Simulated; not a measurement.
## Equation of state of magnesium, bcc

The calculation used an electronic-structure code, DFT, LDA (PW92), plane waves (420 eV) with PAW, scalar-relativistic. The PAW files were generated under PBE, with cores re-solved for the functional.

The cell is scaled uniformly from the relaxed one, with fractional coordinates and shape fixed. Energies are extrapolated to zero smearing, pressures are those at the given smearing. Magnetic state: spin not included.

```csv
V (Å³/atom),E − E₀ (meV/atom),P (GPa)
18.995,46.8,6.46
19.859,19.3,3.87
20.722,4.4,1.75
21.586,0.0,0.02
22.449,4.0,-1.39
23.313,14.9,-2.54
24.176,31.5,-3.47
```

Question: Fit a third-order Birch-Murnaghan equation.

Answer: V₀ = 21.58 Å³/atom, B₀ = 39 GPa, B₀′ = 4.1.

Run times: 7 timed runs behind this took 0.67 to 1.2 s of wall time each (median 0.79 s), on 2 threads of Arm Neoverse V2. The hosts were shared, and the program was a development build.
